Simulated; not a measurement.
Equation of state of lanthanum, simple cubic

Computed with an electronic-structure code, DFT, revPBE, plane waves (420 eV) with PAW, scalar-relativistic. The PAW files were generated under PBE, with cores re-solved for the functional.

The cell is scaled uniformly from the relaxed one, with fractional coordinates and shape fixed. Energies are extrapolated to zero smearing, pressures are those at the given smearing. Magnetic state: spin not included.

| V (Å³/atom) | E − E₀ (meV/atom) | P (GPa) |
| --- | --- | --- |
| 33.611 | 41.2 | 3.48 |
| 35.139 | 16.2 | 2.10 |
| 36.667 | 3.3 | 0.97 |
| 38.195 | 0.1 | 0.04 |
| 39.722 | 5.0 | -0.73 |
| 41.250 | 16.7 | -1.38 |
| 42.778 | 34.1 | -1.93 |

Fit a third-order Birch-Murnaghan equation.

V₀ = 37.98 Å³/atom, B₀ = 22 GPa, B₀′ = 3.6.

Run times: 7 timed runs behind this (revPBE equation of state) took 1.6 to 2.3 s of wall time each (median 1.8 s), on 2 threads (processor not recorded). The program was a development build.
